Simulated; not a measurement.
Single point with PBE, no spin polarisation. Cutoff 420 eV, PAW datasets, 6×6×6 Γ-centred k mesh, cold filling (width 0.0134 eV).

Computed maps in the lattice plane spanned by a (left to right, 5.34 Å, 16 points from zero) and b (bottom to top, 5.34 Å, 16 points from zero), 60° apart, at height 0.291 along c. The fields are smooth PAW ones with compensation charges, not the true ones near nuclei.

Valence density. Digits on a logarithmic scale: 0 up to 0.03 e/Å³, each further digit a factor of 1.6, 9 from 1.3 e/Å³ up:
```
7556799875468999
6545799997556787
5434689999655565
4322469999755554
4321246898755565
7532124677655677
9863212344444689
9986321222223579
9997522211112469
9998632122222357
8998632123333346
6776532124566545
5665432124688765
6665442224799987
6666554334699998
7666777544579999
```

**Question.** The cell is NaSbN₃. Which atoms lie within 0.2 Å of this plane, and where (fractions of a and b)?

**Answer.** N at (0.81, 0.04), N at (0.44, 0.81), N at (0.04, 0.44). The whole cell:
```
Na Sb N
1.0
     2.66988    4.62436    0.00000
    -2.66988    4.62436    0.00000
     0.00000   -3.08291    5.34949
Na Sb N
2 2 6
Direct
  0.63910 0.63910 0.91730
  0.36090 0.36090 0.08270
  0.83904 0.83904 0.51712
  0.16096 0.16096 0.48288
  0.80990 0.04130 0.29140
  0.44020 0.80990 0.29140
  0.04130 0.44020 0.29140
  0.19010 0.95870 0.70860
  0.55980 0.19010 0.70860
  0.95870 0.55980 0.70860
```

Origin: a known structure type with other elements, at an estimated volume, so it need not be a known compound. Caveats: many states at the Fermi level without spin polarisation, so a magnetic state may lie lower; atoms or cell far from equilibrium.

The run behind this (10 atoms in its input) needed 2.9 min of wall time on one thread (processor not recorded). The program was a development build.
